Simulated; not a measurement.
Theory: DFT PBE, scalar-relativistic, plane waves, PAW. All cells share a 420 eV cutoff and Γ-centred k meshes spaced about 0.3 Å⁻¹ or finer (0.25 for metals, 2π included). No spin polarisation in the final relaxations.

All energies are static (0 K, no zero-point motion). All come from trial cells, and lower structures may exist.

Question: Order these relaxed structures of Li2Ge4N by energy, lowest first, with the energy over the lowest of them.
A.

Space group R-3m:H (No. 166). a = 4.272 Å, b = 4.272 Å, c = 22.975 Å, α = 90.00°, β = 90.00°, γ = 120.00°
```tsv
atom	site	symmetry	x	y	z
Li	6c	3m	0.3333	0.6667	0.9809
Ge	6c	3m	0.0000	0.0000	0.9161
Ge	6c	3m	0.6667	0.3333	0.7792
N	3a	-3m	0.0000	0.0000	0.0000
```

B.

Space group P4/mmm (No. 123). a = 3.930 Å, b = 3.930 Å, c = 7.285 Å, α = 90.00°, β = 90.00°, γ = 90.00°
| atom | site | symmetry | x | y | z |
| --- | --- | --- | --- | --- | --- |
| Li | 2f | mmm. | 0.0000 | 0.5000 | 0.0000 |
| Ge | 2g | 4mm | 0.0000 | 0.0000 | 0.2682 |
| Ge | 2h | 4mm | 0.5000 | 0.5000 | 0.6711 |
| N | 1a | 4/mmm | 0.0000 | 0.0000 | 0.0000 |

Answer: B (0 meV/atom), A (110 meV/atom). Forms: B P4/mmm; A R-3m. Counting Ge or Li atoms around N (for each partner element, those within 1.25 times its shortest distance or 1.15 times the sum of covalent radii, where it is the nearest in units of that sum or under 1.3; a plus sign parts groups by distance over the sum of covalent radii): B has N 6; A has N 2+6. B holds Ge–Ge pairs (shortest 2.49 Å); A holds Ge–Ge nets (shortest 2.49 Å).

The P4/mmm cell has imaginary phonons, to 126i cm⁻¹ on its k mesh, which in a cell without a gap can be an artefact. Without a clear test, and held by symmetry: R-3m. Some candidate types were left out of the draw beforehand, so a known form may be missing.

Timing: 4 of the runs behind this (PBE cell relaxation; inputs of 7 atoms) took 19 s to 5.5 min of wall time each, on one thread of Arm Neoverse V2. Launch command: `dft run input.yaml --threads 1 --pin off --max-ram 2560MiB --backend cpu --events-out ev --progress --plain --runs-dir out`. The hosts were shared with other jobs. The program was a development build.
